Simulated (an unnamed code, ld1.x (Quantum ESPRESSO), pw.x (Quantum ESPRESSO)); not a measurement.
**Equation-of-state test of one RRKJ potential (Sc)**

- Element: Sc
- Generator: ld1.x (Quantum ESPRESSO) 7.5
- Type: norm-conserving RRKJ (Kleinman–Bylander form)
- Functional: PBE
- Relativity: scalar-relativistic
- Frozen core: [Ar]
- Valence charge: 3
- Reference configuration: 3d1.5 4s1.5 4p0
- Partial waves: 4p (bound, empty): rc 4.20 bohr; 3d (bound): rc 1.80 bohr; 4s (bound): rc 2.95 bohr
- Local potential: the s channel
- Core correction: a·sin(br)/r model core inside 1.20 bohr
- rho0: 0.02

Atomic tests: cutoffs needed: 45 Ry and 50 Ry (the cutoffs (Ry, on a coarse ladder) from which the occupation-weighted sum of valence levels, in a spherical-Bessel basis at the reference potential, stays within 10 and 1 mRy of its value at 400 Ry); ghost test: no extra level below or beside the all-electron valence levels (p, d, s, f tested) (spherical-Bessel basis up to 400 Ry, 20 bohr box); largest excitation error: -735 meV (all-electron minus pseudo) for 3d0 4s2 4p1, out of 7 test configurations.

Crystal test: fcc Sc in pw.x 7.5, no spin, 12³ k-points, Fermi–Dirac smearing 0.01 Ry, cutoffs 60/240 Ry. The reference is all-electron LAPW (unnamed code) with the same functional, mesh and smearing; V0 and B0 come from Birch–Murnaghan fits to the pressures at five volumes. Errors are pseudo minus all-electron; Δ is the rms difference of the E(V) curves that follow from these fits, minima aligned, over ±6 % about the mean V0. Mesh and smearing are coarse, so the numbers serve the comparison and aren't converged zero-temperature values; the lattice is a test structure that the element need not adopt.

All-electron: a0 = 4.633 Å (V0 = 24.86 Å³/atom), B0 = 50.8 GPa.

Q: How far does the potential miss the all-electron equation of state?

A: mean pressure error (GPa): +0.70; a0 (Å): 4.653; a0 error (%): +0.43; B0 error (%): +2.8; Δ (meV/atom): 3.7. The largest radius (4.20 bohr) exceeds half the bond length (3.10 bohr), so the spheres overlap, which is one possible source of error among others.

```csv
V (Å³/atom),P all-electron (GPa),P pseudo (GPa)
23.612,2.83,3.75
24.234,1.35,2.14
24.855,0.01,0.69
25.476,-1.19,-0.59
26.098,-2.28,-1.76
```

Q: At the middle volume, how do free energy and pressure move when the wave cutoff is lowered (ecutrho kept at four times it)?

A:

```
cutoff (Ry)  shift of F (meV/atom)  shift of P (GPa)
         27                +2419.4            -29.90
         36                 +534.8            -15.76
         48                  +20.3             -1.40
```

The run at the middle volume (72 k-points, 10 iterations) took about 7.7 s on one core of a shared host (Neoverse-V1, 32 threads, 247 GiB, load 20).
